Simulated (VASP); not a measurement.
# SnS: single point with PBE

SnS:

```
Sn S
1.0
     0.00000    2.96541    2.96541
     2.96541    0.00000    2.96541
     2.96541    2.96541    0.00000
Sn S
1 1
Direct
  0.00000 0.00000 0.00000
  0.50000 0.50000 0.50000
```

The cell was built by a generator and needn't be a form met in nature.

The cell isn't the ideal one: hydrostatic strain +2.1%.

```
Program                : VASP 6.6.1
Task                   : single point
Functional             : PBE
Potentials or basis    : VASP PAW PBE potentials, release 64 (Sn_d, S)
Cutoff                 : 520 eV
k mesh                 : 8 × 8 × 8
Occupations            : fermi-dirac, width 0.02 eV
Spin                   : no spin polarisation
Dipole correction      : no
Further INCAR settings : ALGO = Normal; EDIFF = 1e-07; NBANDS = 17
```

* Pressure: -2.2 GPa
* Band gap on the k mesh: 0.32 eV, direct

Levels at points of the mesh, in eV from the valence-band top:
```csv
k point,band 7,band 8,band 9,band 10,band 11,band 12,band 13,band 14
"(0.00, 0.00, 0.00)",-5.11,-2.44,-2.44,-2.44,4.46,4.46,4.46,6.01
"(0.50, 0.00, 0.00)",-7.98,-2.24,-2.24,0.00,0.32,1.43,1.43,8.10
"(0.50, 0.50, 0.00)",-5.92,-5.45,-3.71,-3.71,3.20,5.02,5.02,5.10
```

Wall time 26 s on 1 thread of Intel(R) Xeon(R) Platinum 8488C (Sapphire Rapids), on a shared host, peak memory 0.18 GiB.

Caveat: spin-orbit coupling is left out, which moves the levels of the heavy elements. A k mesh can miss the band edges.
